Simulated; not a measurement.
A first try at a comparison of enthalpies under pressure of two structures of Au, using the program, Python API.

`au_transition.py`
```python
"""Pressure at which two phases of Au cross."""

import warnings

import dft
import numpy as np

CUTOFF = 550
XC = "pbesol"
K_SPACING = 0.33
OCCUPATIONS = "fermi_dirac"
SIGMA = 0.05


def fcc(A, a):
    return (
        dft.Lattice.fcc(a)
        .space_group(225)
        .atom(A, [0, 0, 0])
        .primitive()
    )


def bcc(first, a):
    return dft.Crystal.bcc(first, a=a)


def ground_state(name, crystal, pressure=0.0):
    calc = (
        crystal.calculation()
        .basis(CUTOFF)
        .functional(XC)
        .kpoints(spacing=K_SPACING)
        .occupations(OCCUPATIONS, width=SIGMA)
    )
    calc = calc.relax(force_tolerance=0.02, max_steps=30, cell=True, pressure=pressure)
    return calc.run(threads=1)


def volume_per_atom(outcome):
    return abs(np.linalg.det(outcome.lattice.cell_ang)) / len(outcome.lattice.sites)

warnings.simplefilter("ignore", dft.DeckWarning)

phases = {}
phases["fcc"] = fcc("Au", 4.07)
phases["bcc"] = bcc("Au", 3.23)

# H = E + PV, with 1 eV per cubic angstrom equal to 160.2 GPa
pressures = [0, 20, 40, 60]
enthalpy, volume = {name: [] for name in phases}, {name: [] for name in phases}
for p in pressures:
    for name, crystal in phases.items():
        o = ground_state(name, crystal, pressure=p)
        volume[name].append(volume_per_atom(o))
        enthalpy[name].append(o.report["energy_sigma0_ev"] / len(o.lattice.sites) + p * volume[name][-1] / 16.021766)
gap = np.array(enthalpy["bcc"]) - np.array(enthalpy["fcc"])
rows = [(p, va, vb, 1000 * d) for p, va, vb, d in zip(pressures, volume["fcc"], volume["bcc"], gap)]
print("| P (GPa) | V fcc (A^3/atom) | V bcc (A^3/atom) | H(bcc) - H(fcc) (meV/atom) |")
print("| --- | --- | --- | --- |")
for row in rows:
    print(f"| {row[0]:d} | {row[1]:.3f} | {row[2]:.3f} | {row[3]:+.1f} |")
crossings = [p0 - g0 * (p1 - p0) / (g1 - g0) for p0, p1, g0, g1 in zip(pressures, pressures[1:], gap, gap[1:]) if g0 * g1 < 0]
print("crossing near", [round(float(p), 1) for p in crossings], "GPa") if crossings else print("no crossing in this range")
```

```console
$ python au_transition.py
| P (GPa) | V fcc (A^3/atom) | V bcc (A^3/atom) | H(bcc) - H(fcc) (meV/atom) |
| --- | --- | --- | --- |
| 0 | 17.009 | 17.125 | +54.5 |
| 20 | 15.569 | 15.622 | +123.0 |
| 40 | 14.647 | 14.685 | +154.1 |
| 60 | 13.972 | 14.002 | +172.6 |
no crossing in this range
```

The script ran to its end, but the result can't be trusted. Why?

The fault: 1 eV per cubic angstrom is 160.21766 GPa, and another factor was typed. The correction:

`au_transition.py`
```python
"""Pressure at which two phases of Au cross."""

import warnings

import dft
import numpy as np

CUTOFF = 550
XC = "pbesol"
K_SPACING = 0.33
OCCUPATIONS = "fermi_dirac"
SIGMA = 0.05


def fcc(A, a):
    return (
        dft.Lattice.fcc(a)
        .space_group(225)
        .atom(A, [0, 0, 0])
        .primitive()
    )


def bcc(first, a):
    return dft.Crystal.bcc(first, a=a)


def ground_state(name, crystal, pressure=0.0):
    calc = (
        crystal.calculation()
        .basis(CUTOFF)
        .functional(XC)
        .kpoints(spacing=K_SPACING)
        .occupations(OCCUPATIONS, width=SIGMA)
    )
    calc = calc.relax(force_tolerance=0.02, max_steps=30, cell=True, pressure=pressure)
    return calc.run(threads=1)


def volume_per_atom(outcome):
    return abs(np.linalg.det(outcome.lattice.cell_ang)) / len(outcome.lattice.sites)

warnings.simplefilter("ignore", dft.DeckWarning)

phases = {}
phases["fcc"] = fcc("Au", 4.07)
phases["bcc"] = bcc("Au", 3.23)

# H = E + PV, with 1 eV per cubic angstrom equal to 160.2 GPa
pressures = [0, 20, 40, 60]
enthalpy, volume = {name: [] for name in phases}, {name: [] for name in phases}
for p in pressures:
    for name, crystal in phases.items():
        o = ground_state(name, crystal, pressure=p)
        volume[name].append(volume_per_atom(o))
        enthalpy[name].append(o.report["energy_sigma0_ev"] / len(o.lattice.sites) + p * volume[name][-1] / 160.21766)
gap = np.array(enthalpy["bcc"]) - np.array(enthalpy["fcc"])
rows = [(p, va, vb, 1000 * d) for p, va, vb, d in zip(pressures, volume["fcc"], volume["bcc"], gap)]
print("| P (GPa) | V fcc (A^3/atom) | V bcc (A^3/atom) | H(bcc) - H(fcc) (meV/atom) |")
print("| --- | --- | --- | --- |")
for row in rows:
    print(f"| {row[0]:d} | {row[1]:.3f} | {row[2]:.3f} | {row[3]:+.1f} |")
crossings = [p0 - g0 * (p1 - p0) / (g1 - g0) for p0, p1, g0, g1 in zip(pressures, pressures[1:], gap, gap[1:]) if g0 * g1 < 0]
print("crossing near", [round(float(p), 1) for p in crossings], "GPa") if crossings else print("no crossing in this range")
```

With that change:

```console
$ python au_transition.py
| P (GPa) | V fcc (A^3/atom) | V bcc (A^3/atom) | H(bcc) - H(fcc) (meV/atom) |
| --- | --- | --- | --- |
| 0 | 17.009 | 17.125 | +54.5 |
| 20 | 15.569 | 15.622 | +63.6 |
| 40 | 14.647 | 14.685 | +67.7 |
| 60 | 13.972 | 14.002 | +71.5 |
no crossing in this range
```

Notes:
- At a fixed pressure a relaxation lowers the enthalpy F + PV, while F alone can rise.
- For the metals among these phases the mesh is modest: differences between phases can be off by up to 40 meV an atom.
- Spin-orbit coupling, which matters for elements this heavy, is left out.
- Only these two structures are compared, at zero temperature and with their symmetry kept; either may be hypothetical, and another phase may be lower than both. Differences under about 40 meV an atom lie within the error of mesh and functional.
- The cells are prototypes set up for this calculation and needn't exist.
- Run time: 32 s on 1 thread of Arm Neoverse V1, with other jobs on the host, peak memory 0.36 GiB.
